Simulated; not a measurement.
**Is this YSc3O6 structure stable?**

The cell was found from a structure generator's guess, not taken from experiment.

Method: DFT PBE, scalar-relativistic, plane waves, PAW. Settings of the last relaxation (10-atom cell): 420 eV, 8×8×2 k points, Gaussian smearing of 0.02 eV, no spin polarisation.

```
CELL_PARAMETERS angstrom
3.20596 -1.64351 0.00000
3.20596 1.64351 0.00000
-1.06123 0.00000 11.41533
ATOMIC_POSITIONS crystal
Y 0.35023 0.35023 0.88013
Sc 0.36516 0.36516 0.37529
Sc 0.64235 0.64235 0.13933
Sc 0.63169 0.63169 0.62428
O 0.33645 0.33645 0.17934
O 0.32245 0.32245 0.66427
O 0.66947 0.66947 0.32449
O 0.65612 0.65612 0.81378
O 0.02281 0.02281 0.00632
O 0.99756 0.99756 0.49275
```

Formation energies are uncorrected and refer to the elements' standard structures at the same level (O₂ as a molecule).

Question: These tests were run: energy against the elements; phonons on a 4×4×1 q mesh; elastic tensor. What do they show?

Answer:

```csv
test,result
energy against the elements,−3.413 eV/atom
phonons on a 4×4×1 q mesh,imaginary modes down to 74i cm⁻¹
elastic tensor,least eigenvalue 10 GPa
```

It fails one test: phonons on a 4×4×1 q mesh. So it isn't even a local minimum.

The run for the phonons used an 8×8×2 k mesh. The run for the elastic tensor used an 8×8×2 k mesh.

Wall time of the runs, where recorded: PBE single point (10 atoms), 5.8 s; PBE cell relaxation (10 atoms), 52 s; PBE elastic-constant run (10 atoms), 18 min; PBE phonon run, 67 min. They ran on 4 threads of Intel Xeon at 2.7 GHz. The times give a sense of scale, and aren't a controlled comparison. The hosts were shared, so the times are rough. The program was a development build.
